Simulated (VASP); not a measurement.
# WS₂: G0W0 on PBE, by vacuum

WS₂, sheet, 3 atoms in the cell. PBE, GW; PAW potentials S_GW, W_sv_GW (PBE set).

| Vacuum (Å) | Quasiparticle gap on the mesh (eV) | Gap of the starting point on the mesh (eV) | Quasiparticle gap at the zone centre (eV) | Starting gap at the zone centre (eV) | Correction of the gap between the band edges on the mesh (eV) | Time (s) |
|---|---|---|---|---|---|---|
| 6 | 2.58 | 1.90 | 3.90 | 3.05 | 0.68 | 89 |
| 9 | 2.69 | 1.89 | 3.94 | 3.01 | 0.79 | 128 |
| 12 | 2.77 | 1.89 | 4.01 | 3.01 | 0.87 | 162 |
| 15 | 2.84 | 1.89 | 4.08 | 3.01 | 0.95 | 198 |

Limits: spin-orbit coupling is left out, which changes the gap somewhat with W; the sum over empty states is short: their number is 0.6 times that of the plane waves under the response cutoff; the gaps are those between levels on the mesh, so a band edge that lies off it isn't seen; the Coulomb term isn't truncated, so periodic images screen the sheet at any of these heights, and a lone sheet's gap is wider.

## Input of the first row

INCAR.step1:
```
PREC = Accurate ; ENCUT = 350
ISMEAR = 0 ; SIGMA = 0.05
LASPH = True ; LREAL = False
GGA = PE ; ALGO = Normal
EDIFF = 1E-8 ; NELM = 150
LWAVE = True ; LCHARG = False
KPAR = 4
```

INCAR.step2, as INCAR.step1 but for:
```
- ALGO = Normal
- NELM = 150
+ ALGO = Exact
+ NELM = 1
+ ISTART = 1
+ NBANDS = 88
+ LOPTICS = True
```

INCAR.step3:
```
PREC = Accurate ; ENCUT = 350
ISMEAR = 0 ; SIGMA = 0.05
LASPH = True ; LREAL = False
GGA = PE ; ALGO = EVGW0
NBANDS = 88 ; NBANDSGW = 17
ENCUTGW = 80 ; NOMEGA = 96
PRECFOCK = Fast ; ISTART = 1
LWAVE = False ; LCHARG = False
NELMGW = 1 ; OMEGAMAX = 20
KPAR = 4
```

KPOINTS:
```
k-points
0
Gamma
  6 6 1
```

POSCAR:
```
WS2
1.0
    3.1580000000      0.0000000000      0.0000000000
   -1.5790000000     -2.7349082252      0.0000000000
    0.0000000000      0.0000000000     -9.1303569992
S W
2 1
Direct
    0.0000000000      0.0000000000      0.3278879396
    1.0000000000      1.0000000000      0.6707394842
    0.6666666667      0.3333333333      0.5013725762
```

Commands (each step's output is kept before the next begins):
```
cat potpaw_PBE.64/S_GW/POTCAR potpaw_PBE.64/W_sv_GW/POTCAR > POTCAR
cp INCAR.step1 INCAR
mpirun -np 4 vasp_std > vasp.out
cp INCAR.step2 INCAR
mpirun -np 4 vasp_std > vasp.out
cp INCAR.step3 INCAR
mpirun -np 4 vasp_std > vasp.out
```

VASP 6.6.1 took 89 s on 4 cores (Intel Xeon Platinum 8259CL @ 2.50GHz (Skylake/Cascade Lake)), a shared host.
